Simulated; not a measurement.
## The I–V curve of a TiC/AlN/TiC junction

Wanted: I(V) for TiC/AlN/TiC. Both electrodes are TiC rock salt(001); the barrier is AlN zinc blende(001) (N and N faces). In the first transport cell, after relaxation, the nearest pair of electrode and barrier is Ti–N at 2.24 Å, at a slant, at the lower face and Ti–N at 2.22 Å, at a slant, at the upper one. All share a net of side 3.111 Å, which strains the lower electrode by +1.6 % and the barrier by +0.0 %, against typed lattice constants near PBE's. The first steps treat the bulk electrodes alone.

Program: an electronic-structure code. Level of theory: PBE DFT, plane waves, PAW files, in the first sound run; inputs show where later runs differ. Results are calculated unless marked as measured.

### 1. The structure

It takes space group I4/mmm (No. 139, tetragonal). Conventional cell: a = 3.111 Å, b = 3.111 Å, c = 4.281 Å, α = 90.00°, β = 90.00°, γ = 90.00°. Nearest to C lie 6 Ti at 2.14 to 2.20 Å. Nearest to Ti lie 6 C at 2.14 to 2.20 Å. Farther neighbours are not listed.

Coordinates:

```cif
data_structure
_symmetry_space_group_name_H-M 'I4/mmm'
_symmetry_Int_Tables_number 139
_cell_length_a 3.1110
_cell_length_b 3.1110
_cell_length_c 4.2813
_cell_angle_alpha 90.000
_cell_angle_beta 90.000
_cell_angle_gamma 90.000
_cell_volume 41.44
loop_
_atom_site_label
_atom_site_type_symbol
_atom_site_symmetry_multiplicity
_atom_site_Wyckoff_symbol
_atom_site_fract_x
_atom_site_fract_y
_atom_site_fract_z
_atom_site_occupancy
C1 C 2 a 0.00000 0.00000 0.00000 1
Ti1 Ti 2 b 0.00000 0.00000 0.50000 1
```

### 2. The strained electrode

The electrode is held to the junction's net and relaxed along the normal; its spacing is used for the ideal lead layers.

input.yaml

```yaml
crystal:
  lattice:
    - [3.111, 0.0, 0.0]
    - [0.0, 3.111, 0.0]
    - [0.0, 0.0, 4.2812671252]
  atoms:
    - { symbol: C, position: [0.0, 0.0, 0.0] }
    - { symbol: Ti, position: [0.5, 0.5, 0.0] }
    - { symbol: C, position: [0.5, 0.5, 0.5] }
    - { symbol: Ti, position: [0.0, 0.0, 0.5] }
kpoints:
  mp_grid: { grid: [12, 12, 7] }
scf:
  occupations: { method: fermi_dirac, width: 0.1 }
  max_iter: 150
hamiltonian:
  xc: pbe
relax:
  f_tol: 0.01
  max_steps: 40
  cell: { fix: [a, b, angles] }
```

Launch:

```sh
$ dft run input.yaml --threads 4 --pin off --max-ram 16384MiB --backend cpu --events-out ev --progress --plain --runs-dir out
```

Numbers of over 12 decimals in the logs are rounded to 6 here.

The log of the run:

```text
Engine: dft, aarch64-unknown-linux-gnu
Pseudopotentials: kind: paw
Pseudopotential: C, paw, valence charge 4, recommended cutoff 420 eV (normal), C.paw
Pseudopotential: Ti, paw, valence charge 12, recommended cutoff 420 eV (normal), Ti.paw
Functional definition: PBE
  parameter kappa = 0.804
  parameter beta = 0.066725
  exchange = pbe_x(kappa = kappa, mu = beta*pi^2/3)
  correlation = pbe_c(beta = beta)
Crystal: 4 atoms, lattice volume = 41.435 Å³
Basis set: ecut = 420 eV, 815 PW (Γ), exchange–correlation on 48×48×60 points (8 copies of the dense FFT grid, shifted against one another)
Bands: 20, of which v1, the nominal top of the filled ones, is band 16 counted from 1 (15 counted from 0)
Symmetry: 32 space group operations
Space group: I4/mmm (ITA 139), of the structure as read, at distance tolerance 3.5e-5 Å
k-points: 112 of 1008
Non-local potential: C, projectors of the file, l = 0: 2, l = 1: 2, l = 2: 1
Non-local potential: Ti, projectors of the file, l = 0: 3, l = 1: 2, l = 2: 3, l = 3: 1
PAW form: soft (Blöchl's): semilocal exchange-correlation on the pseudo side does not see the compensation charge
PAW one-centre angular grid: C, 110 points (default); XC on 64 Gauss nodes
PAW one-centre angular grid: Ti, 590 points (default); XC on 64 Gauss nodes
Initial density: superposition of atomic densities (neutral atoms: chi_scale 0, normalization atom), corrected by the library's trained network
Initial wavefunctions: pseudopotential atomic-orbital guess
Functional: x = pbe(κ = 0.804, μ = 0.219515), c = pbe(β = 0.066725)
SCF iter   1: F=—  HF=-5504.522190 eV  |F-HF|=—  |Δ(HF+E_count)|=         —  Δρ=3.69e-3  dr2=3.81e-3  ethr=1.77e-3  ⟨swp⟩=4.6  Hψ=8451  notcnv=0
preconditioner: auto → Kerker (q_TF=auto, 2.613 Å⁻¹)  [metal: Δε(μ)=0.027 eV  Ē_g=6.658 eV  σ=0.100 eV  W_gap=0.07  n_scr=14 (ndim 8)  ℏωp=23.1 eV  f_vac=0.000  D(μ)=0.59/eV (n_scr^D=2)]
SCF iter   2: F=—  HF=-5504.521452 eV  |F-HF|=—  |Δ(HF+E_count)|=   7.37e-4  Δρ=1.80e-3  dr2=6.34e-4  ethr=1.19e-5  ⟨swp⟩=1.8  Hψ=3420  notcnv=0
SCF iter   3: F=—  HF=-5504.521469 eV  |F-HF|=—  |Δ(HF+E_count)|=   1.74e-5  Δρ=5.25e-4  dr2=6.90e-5  ethr=1.98e-6  ⟨swp⟩=1.9  Hψ=2622  notcnv=0
SCF iter   4: F=—  HF=-5504.521441 eV  |F-HF|=—  |Δ(HF+E_count)|=   2.83e-5  Δρ=8.90e-5  dr2=2.21e-6  ethr=2.16e-7  ⟨swp⟩=2.4  Hψ=3103  notcnv=0
iter 5 did not close the SCF: its close was put off for the readings that it lacked (scf_convergence_deferred on its scf_iter line)
SCF iter   5: F=-5504.521442 eV  HF=-5504.521442 eV  |F-HF|=1.61e-8  |Δ(HF+E_count)|=   5.67e-7  Δρ=1.40e-5  dr2=4.68e-8  ethr=6.92e-9  ⟨swp⟩=2.3  Hψ=2853  notcnv=0
SCF iter   6: F=-5504.521442 eV  HF=-5504.521442 eV  |F-HF|=6.01e-10  |Δ(HF+E_count)|=   2.77e-8  Δρ=2.14e-6  dr2=7.79e-10  ethr=1.46e-10  ⟨swp⟩=2.0  Hψ=6870  notcnv=0
SCF 1 converged in 6 iterations: F = -5504.521442 eV  dr2 = 7.79e-10
  greatest PAW one-centre occupation: 0.999 electrons in one spin orbital (limit 2), on the Ti atom at site 3 (counted from 0), in its partial waves of l = 0
relax step   1: F+E_penalty+E_count = -5504.52144170 eV  Δ(F+E_penalty+E_count) = +0.000e0 eV  max|allowed force component| = 4.450e-30 eV/Å  Δτ_max = 0.0000 Å  P = -4.122 GPa  Ω = 41.435 Å³  fix = [a, b, alpha, beta, gamma]  reactions: a -7.507, b -7.507 GPa  (6 SCF iters, dr2 threshold 1.00e-7 eV, accepted)
Crystal: 4 atoms, lattice volume = 41.561 Å³
Initial density: handed on by an earlier stage of this run
Initial wavefunctions: those handed on with the density
iter 1 solved again at ethr=1.26e-6 eV; its pass at ethr=3.10e-3 eV (dr2=4.02e-4 eV) is discarded
SCF iter   1: F=—  HF=-5504.522797 eV  |F-HF|=—  |Δ(HF+E_count)|=         —  Δρ=9.90e-4  dr2=4.48e-4  ethr=1.26e-6  ⟨swp⟩=2.2  Hψ=12899  notcnv=0
preconditioner: auto → Kerker (q_TF=auto, 2.612 Å⁻¹)  [metal: Δε(μ)=0.013 eV  Ē_g=6.658 eV  σ=0.100 eV  W_gap=0.03  n_scr=14 (ndim 8)  ℏωp=23.0 eV  f_vac=0.000  D(μ)=0.59/eV (n_scr^D=2)]
SCF iter   2: F=—  HF=-5504.522708 eV  |F-HF|=—  |Δ(HF+E_count)|=   8.90e-5  Δρ=4.29e-4  dr2=7.60e-5  ethr=1.26e-6  ⟨swp⟩=2.0  Hψ=2724  notcnv=0
SCF iter   3: F=—  HF=-5504.522657 eV  |F-HF|=—  |Δ(HF+E_count)|=   5.08e-5  Δρ=1.22e-4  dr2=6.58e-6  ethr=2.37e-7  ⟨swp⟩=2.3  Hψ=2924  notcnv=0
iter 4 did not close the SCF: its close was put off for the readings that it lacked (scf_convergence_deferred on its scf_iter line)
SCF iter   4: F=-5504.522655 eV  HF=-5504.522655 eV  |F-HF|=6.46e-8  |Δ(HF+E_count)|=   1.95e-6  Δρ=2.93e-5  dr2=2.56e-7  ethr=2.06e-8  ⟨swp⟩=2.1  Hψ=3010  notcnv=0
iter 5 did not close the SCF: its close was put off for the readings that it lacked (scf_convergence_deferred on its scf_iter line)
SCF iter   5: F=-5504.522655 eV  HF=-5504.522655 eV  |F-HF|=3.24e-9  |Δ(HF+E_count)|=   2.40e-9  Δρ=7.41e-6  dr2=1.45e-8  ethr=7.99e-10  ⟨swp⟩=2.3  Hψ=3225  notcnv=0
SCF iter   6: F=-5504.522655 eV  HF=-5504.522655 eV  |F-HF|=6.28e-11  |Δ(HF+E_count)|=   1.43e-9  Δρ=8.54e-7  dr2=1.84e-10  ethr=4.53e-11  ⟨swp⟩=1.5  Hψ=6504  notcnv=0
SCF 2 converged in 6 iterations: F = -5504.522655 eV  dr2 = 1.84e-10
relax step   2: F+E_penalty+E_count = -5504.52265521 eV  Δ(F+E_penalty+E_count) = -1.214e-3 eV  max|allowed force component| = 8.976e-29 eV/Å  Δτ_max = 0.0000 Å  P = -4.900 GPa  Ω = 41.561 Å³  energy of the carried Pulay correction = -2.095e-4 eV  fix = [a, b, alpha, beta, gamma]  reactions: a -7.846, b -7.846 GPa  (6 SCF iters, dr2 threshold 4.00e-7 eV, accepted)
Crystal: 4 atoms, lattice volume = 41.636 Å³
iter 1 solved again at ethr=4.47e-7 eV; its pass at ethr=3.10e-3 eV (dr2=1.43e-4 eV) is discarded
SCF iter   1: F=—  HF=-5504.522832 eV  |F-HF|=—  |Δ(HF+E_count)|=         —  Δρ=5.90e-4  dr2=1.59e-4  ethr=4.47e-7  ⟨swp⟩=2.2  Hψ=12746  notcnv=0
preconditioner: auto → Kerker (q_TF=auto, 2.611 Å⁻¹)  [metal: Δε(μ)=0.009 eV  Ē_g=6.651 eV  σ=0.100 eV  W_gap=0.02  n_scr=14 (ndim 8)  ℏωp=23.0 eV  f_vac=0.000  D(μ)=0.59/eV (n_scr^D=2)]
SCF iter   2: F=—  HF=-5504.522778 eV  |F-HF|=—  |Δ(HF+E_count)|=   5.44e-5  Δρ=2.57e-4  dr2=2.74e-5  ethr=4.47e-7  ⟨swp⟩=2.0  Hψ=2718  notcnv=0
SCF iter   3: F=—  HF=-5504.522769 eV  |F-HF|=—  |Δ(HF+E_count)|=   8.87e-6  Δρ=7.15e-5  dr2=2.23e-6  ethr=8.55e-8  ⟨swp⟩=2.3  Hψ=2884  notcnv=0
iter 4 did not close the SCF: its close was put off for the readings that it lacked (scf_convergence_deferred on its scf_iter line)
SCF iter   4: F=-5504.522768 eV  HF=-5504.522768 eV  |F-HF|=1.87e-8  |Δ(HF+E_count)|=   6.70e-7  Δρ=1.70e-5  dr2=8.64e-8  ethr=6.98e-9  ⟨swp⟩=2.1  Hψ=2973  notcnv=0
iter 5 did not close the SCF: its close was put off for the readings that it lacked (scf_convergence_deferred on its scf_iter line)
SCF iter   5: F=-5504.522768 eV  HF=-5504.522768 eV  |F-HF|=1.37e-9  |Δ(HF+E_count)|=   1.12e-9  Δρ=4.43e-6  dr2=5.32e-9  ethr=2.70e-10  ⟨swp⟩=2.3  Hψ=3282  notcnv=0
SCF iter   6: F=-5504.522768 eV  HF=-5504.522768 eV  |F-HF|=1.64e-11  |Δ(HF+E_count)|=  5.09e-10  Δρ=5.26e-7  dr2=7.36e-11  ethr=1.66e-11  ⟨swp⟩=1.1  Hψ=6272  notcnv=0
SCF 3 converged in 6 iterations: F = -5504.522768 eV  dr2 = 7.36e-11
relax step   3: F+E_penalty+E_count = -5504.52276803 eV  Δ(F+E_penalty+E_count) = -1.128e-4 eV  max|allowed force component| = 8.205e-29 eV/Å  Δτ_max = 0.0000 Å  P = -5.356 GPa  Ω = 41.636 Å³  energy of the carried Pulay correction = -3.346e-4 eV  fix = [a, b, alpha, beta, gamma]  reactions: a -8.046, b -8.046 GPa  (6 SCF iters, dr2 threshold 4.00e-7 eV, accepted)
Initial wavefunctions: pseudopotential atomic-orbital guess (no wavefunctions were taken with the density)
iter 1 solved again at ethr=3.51e-9 eV; its pass at ethr=3.10e-3 eV (dr2=1.12e-6 eV) is discarded
SCF iter   1: F=—  HF=-5504.523165 eV  |F-HF|=—  |Δ(HF+E_count)|=         —  Δρ=7.85e-5  dr2=1.23e-7  ethr=3.51e-9  ⟨swp⟩=3.2  Hψ=15248  notcnv=0
preconditioner: auto → Kerker (q_TF=auto, 2.611 Å⁻¹)  [metal: Δε(μ)=0.013 eV  Ē_g=6.654 eV  σ=0.100 eV  W_gap=0.03  n_scr=14 (ndim 8)  ℏωp=23.0 eV  f_vac=0.000  D(μ)=0.59/eV (n_scr^D=2)]
SCF iter   2: F=—  HF=-5504.523148 eV  |F-HF|=—  |Δ(HF+E_count)|=   1.72e-5  Δρ=3.95e-5  dr2=2.21e-8  ethr=3.84e-10  ⟨swp⟩=2.0  Hψ=4038  notcnv=0
SCF iter   3: F=—  HF=-5504.523149 eV  |F-HF|=—  |Δ(HF+E_count)|=   1.73e-6  Δρ=9.16e-6  dr2=1.42e-9  ethr=6.92e-11  ⟨swp⟩=2.3  Hψ=3014  notcnv=0
iter 4 did not close the SCF: its close was put off for the readings that it lacked (scf_convergence_deferred on its scf_iter line)
SCF iter   4: F=-5504.523149 eV  HF=-5504.523149 eV  |F-HF|=9.09e-11  |Δ(HF+E_count)|=   9.19e-8  Δρ=4.80e-7  dr2=1.73e-11  ethr=4.43e-12  ⟨swp⟩=2.0  Hψ=3133  notcnv=0
iter 5 did not close the SCF: its close was put off for the readings that it lacked (scf_convergence_deferred on its scf_iter line)
SCF iter   5: F=-5504.523149 eV  HF=-5504.523149 eV  |F-HF|=1.82e-12  |Δ(HF+E_count)|=  9.19e-11  Δρ=9.77e-8  dr2=1.44e-12  ethr=1.00e-12  ⟨swp⟩=1.0  Hψ=2240  notcnv=0
iter 6 did not close the SCF: its close was put off for the readings that it lacked (scf_convergence_deferred on its scf_iter line)
SCF iter   6: F=-5504.523149 eV  HF=-5504.523149 eV  |F-HF|=9.09e-13  |Δ(HF+E_count)|=  3.64e-12  Δρ=1.13e-8  dr2=2.73e-14  ethr=1.00e-12  ⟨swp⟩=1.0  Hψ=2240  notcnv=0
iter 7 did not close the SCF: its close was put off for the readings that it lacked (scf_convergence_deferred on its scf_iter line)
SCF iter   7: F=-5504.523149 eV  HF=-5504.523149 eV  |F-HF|=9.09e-13  |Δ(HF+E_count)|=    0.00e0  Δρ=2.04e-9  dr2=1.46e-15  ethr=1.00e-12  ⟨swp⟩=1.0  Hψ=2240  notcnv=0
SCF iter   8: F=-5504.523149 eV  HF=-5504.523149 eV  |F-HF|=9.09e-13  |Δ(HF+E_count)|=  1.82e-12  Δρ=3.51e-10  dr2=4.61e-17  ethr=1.00e-12  ⟨swp⟩=1.0  Hψ=4928  notcnv=0
SCF 4 converged in 8 iterations: F = -5504.523149 eV  dr2 = 4.61e-17
relax step   4: F+E_penalty+E_count = -5504.52314942 eV  Δ(F+E_penalty+E_count) = -3.814e-4 eV  max|allowed force component| = 9.418e-29 eV/Å  Δτ_max = 0.0000 Å  P = -5.346 GPa  Ω = 41.636 Å³  fix = [a, b, alpha, beta, gamma]  reactions: a -8.041, b -8.041 GPa  stress off target by 4.19e-2 GPa on what of the cell is left free  SCF on the basis re-selected at this cell (its energy is not comparable with the rows above)  (8 SCF iters)
basis re-selected at this cell: Δ(F+E_penalty+E_count) = -3.814e-4 eV, ΔP = +0.009 GPa vs the last step (what re-selecting the basis moved, of the pressure what is left beyond the Pulay correction that the steps carried, after the strain that the cell walked since its last selection, with what the two solves' SCF thresholds leave and, on support functions, any second-order correction that the steps lacked; it is no m [...]
SCF converged after 8 iterations
Free energy (F): -5504.523149 eV
Harris-Foulkes:  -5504.523149 eV  (|F-HF|=9.09e-13)
Internal energy: -5504.503640 eV  (E = F + TS)
E sigma→0 (E₀):  -5504.513395 eV
Entropy (-TS):   -0.019509 eV (-4.877 meV/atom)
Fermi energy:    14.272897 eV
--- Per-component energies (eV) ---
  E_band       = -235.280414
  E_kinetic    = 721.773046
  E_local      = -1580.758858  (includes V_loc(G=0)·N_el)
  E_nonlocal   = 63.749326
  E_hartree    = 638.492838
  E_xc         = -293.976943
  E_vxc        = -367.039454  (∫ρ·V_xc dr)
  E_paw        = -2290.157931  (= ΣΔE_a)
  E_vpaw       = -349.990437  (= ΣTr[D̂ρ^β])
  E_aug_tail   = 0.000286  (compensation charges beyond the density's cutoff)
  E_ewald      = -2763.625405
  E_smearing   = -0.019509  (= −TS)
  E_closure    = 0.000000  (closes the sum)
  Σ components = -5504.523149   (vs F -5504.523149, Δ=0.00e0)
--- Forces (eV/Å), atoms counted from 1 ---
  atom   1  C      0.00000000     0.00000000     0.00000000
  atom   2  Ti     0.00000000     0.00000000     0.00000000
  atom   3  C      0.00000000    -0.00000000     0.00000000
  atom   4  Ti     0.00000000    -0.00000000    -0.00000000
  max |Σ_I F_I| component: 4.28e-28 eV/Å
--- Stress (GPa, compression-positive) ---
       -8.040650       0.000000      -0.000000
        0.000000      -8.040650      -0.000000
       -0.000000       0.000000       0.041856
  P = ⅓ Tr σ = -5.3465 GPa (-53.465 kbar)
--- Relaxed structure (3 steps of the walk, 3 accepted, 1 SCFs on fresh bases) ---
  F+E_penalty+E_count = -5504.52314942 eV   max|allowed force component| = 9.418e-29 eV/Å   (the final SCF, on the basis selected at the relaxed cell)
  cell:  # Å, volume = 41.6363 Å³
    - [3.111, 0, 0.0]
    - [0, 3.111, 0.0]
    - [0.0, 0.0, 4.302013]
  atoms:
    - { symbol: C, position: [0, 0, 0] }
    - { symbol: Ti, position: [0.5, 0.5, 0] }
    - { symbol: C, position: [0.5, 0.5, 0.500000] }
    - { symbol: Ti, position: [0, 0, 0.500000] }
```

The job ended after 4 s (4 threads of Arm Neoverse V2, shared host; peak memory 0.41 GiB; 15 s of CPU time).

Relaxation path:

| step | energy less that of the first step (eV) | largest force component (eV/Å) | pressure (GPa) | volume (Å³) |
| --- | --- | --- | --- | --- |
| 1 | 0.0000 | 0.0000 | -4.12 | 41.44 |
| 2 | -0.0012 | 0.0000 | -4.90 | 41.56 |
| 3 | -0.0013 | 0.0000 | -5.36 | 41.64 |
| 4* | -0.0017 | 0.0000 | -5.35 | 41.64 |

Relaxation steps marked * repeat the geometry before them on a plane-wave basis chosen anew for their cell, so energy and pressure can jump there.

Forces are held to the 32 operations that the run works with; a distortion that breaks them can't arise in this run.

| conventional cell, symmetrised | before | after | change |
| --- | --- | --- | --- |
| a (Å) | 3.111 | 3.111 | +0.0 % |
| b (Å) | 3.111 | 3.111 | +0.0 % |
| c (Å) | 4.281 | 4.302 | +0.5 % |
| volume (Å³/atom) | 10.36 | 10.41 | +0.5 % |

The relaxed structure:

```cif
data_structure
_symmetry_space_group_name_H-M 'P 1'
_symmetry_Int_Tables_number 1
_cell_length_a 3.1110
_cell_length_b 3.1110
_cell_length_c 4.3020
_cell_angle_alpha 90.000
_cell_angle_beta 90.000
_cell_angle_gamma 90.000
_cell_volume 41.64
loop_
_atom_site_label
_atom_site_type_symbol
_atom_site_fract_x
_atom_site_fract_y
_atom_site_fract_z
_atom_site_occupancy
C1 C 0.00000 0.00000 0.00000 1
Ti2 Ti 0.50000 0.50000 0.00000 1
C3 C 0.50000 0.50000 0.50000 1
Ti4 Ti 0.00000 0.00000 0.50000 1
```

Numbers from this step:

| Property | Result |
| --- | --- |
| free energy | -5504.5231 eV |
| Fermi energy | 14.27 eV |
| pressure | -5.346 GPa |

[end of part 1 of 4]

[Logs are printed without paths, hosts, clocks, repeated set-up lines and the standing remarks that a program may print on its own settings, such as how far it seeks lower states.]

[Hosts, paths, dates, database ids (printed as entryN), source tags and the programs' standing remarks are cut or masked in the printed files.]
